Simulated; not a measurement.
**YbS (zincblende structure)**

Computed with an electronic-structure code (plane waves, PAW, 500 eV cutoff): r²SCAN, scalar-relativistic, no spin polarisation, Γ-centred 10×10×10 mesh, 0.05 eV Gaussian smearing; PAW files: the program's generated set soft_2.

```yaml
crystal:
  lattice:
    - [0.00000, 3.09975, 3.09975]
    - [3.09975, 0.00000, 3.09975]
    - [3.09975, 3.09975, 0.00000]
  atoms:
    - { symbol: Yb, position: [0.00000, 0.00000, 0.00000] }
    - { symbol: S, position: [0.25000, 0.25000, 0.25000] }
```

The start was a prototype's sites filled with these elements. The Crystallography Open Database lists the compound in space group Fm-3m (rock salt), so this is a trial structure.

The cell above was scaled in volume, its shape and atoms being fixed by the lattice's symmetry. Energies are counted from the cell above.

| V (Å³/atom) | ΔE (meV/atom) | P from the stress (GPa) |
| --- | --- | --- |
| 28.592 | 7.09 | 1.97 |
| 29.188 | 1.71 | 0.94 |
| 29.784 | 0.00 | 0.00 |
| 30.379 | 1.61 | -0.85 |
| 30.975 | 6.22 | -1.62 |
| 31.869 | 18.15 | -2.64 |

**Question.** Do the energies and the pressures agree? Compare −ΔE/ΔV between neighbouring points (1 meV/Å³ = 0.1602 GPa) with the mean of their pressures.

**Answer.** 
```tsv
interval (Å³/atom)	−ΔE/ΔV (GPa)	mean P (GPa)
28.59 to 29.19	1.4	1.5
29.19 to 29.78	0.5	0.5
29.78 to 30.38	-0.4	-0.4
30.38 to 30.98	-1.2	-1.2
30.98 to 31.87	-2.1	-2.1
```
They differ by 0.01 GPa at most.

**Question.** What do the two routes give for V0, B0 and B0′?

**Answer.** A third-order Birch–Murnaghan fit of the energies: V0 = 29.78 Å³/atom, B0 = 45 GPa, B0′ = 4.0. A polynomial of P in ln V, with B = −dP/d ln V at P = 0: V0 = 29.78 Å³/atom, B0 = 45 GPa, B0′ = 4.0.

B0·V0 = 44.6 GPa × 29.78 Å³ = 8.29 eV/atom sets the scale: near the minimum ΔE ≈ ½ B0 V0 x², with x = V/V0 − 1, and a pressure of 0.4 GPa squeezes the volume by about 1 %. At the ends of the curve: x = −4.0 % predicts 6.6 meV/atom and the run gives 7.1; x = +7.0 % predicts 20.3 meV/atom and the run gives 18.1. The lopsidedness is anharmonic: atoms resist being pushed together more than being pulled apart.

Spin–orbit coupling, which matters for such heavy elements, is left out.

Time and hardware: 6 of the runs behind this (r2SCAN single point; inputs of 2 atoms) took 8.6 to 39 s of wall time each (median 12 s), on 2 threads of Arm Neoverse V1. Launch command: `dft run input.yaml --threads 2 --pin off --max-ram 2662MiB --backend cpu --events-out ev --progress --plain --runs-dir out`. The hosts were shared, so the times are rough. The program was a development build.
